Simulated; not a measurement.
MoP: the effect of target pressure

The system is MoP.

```xyz
2
Lattice="0.0000 2.4757 2.4757 2.4757 0.0000 2.4757 2.4757 2.4757 0.0000" Properties=species:S:1:pos:R:3 pbc="T T T"
Mo    2.4757    2.4757    2.4757
P     0.0000    0.0000    0.0000
```

The cell was built by a generator and needn't be a form met in nature.

Alike in all runs:

```yaml
Program: an electronic-structure code
Task: relaxation of cell and atoms
Functional: PBE
Potentials_or_basis: built-in PAW
Cutoff: "420 eV (not typed: the program's choice for these potentials)"
k_mesh: 9 × 9 × 9
Occupations: fermi-dirac, width 0.05 eV
Spin: no spin polarisation
```

Each run relaxes the cell or the atoms first.

Problem. One run gave: relaxed volume 13.91 Å³/atom. Which target pressure did it use?
A. 10 GPa
B. 0 GPa
C. 20 GPa
D. 30 GPa
E. 2 GPa

Solution. C.

```csv
target pressure,relaxed volume (Å³/atom)
0 GPa,15.18
2 GPa,15.02
5 GPa,14.81
10 GPa,14.47
20 GPa,13.91
30 GPa,13.44
```

Caveats: the plane-wave basis is chosen anew once the cell has moved, so the energies of steps on either side of that aren't comparable.

Cost: 6 timed runs behind this (PBE cell relaxation; inputs of 2 atoms) took 1.9 to 3.7 s of wall time each (median 3 s), on 2 threads of Arm Neoverse V1. Launch command: `dft run input.yaml --threads 2 --pin off --max-ram 5632MiB --backend cpu --events-out ev --progress --plain --runs-dir out`. The hosts were shared, and the program was a development build.
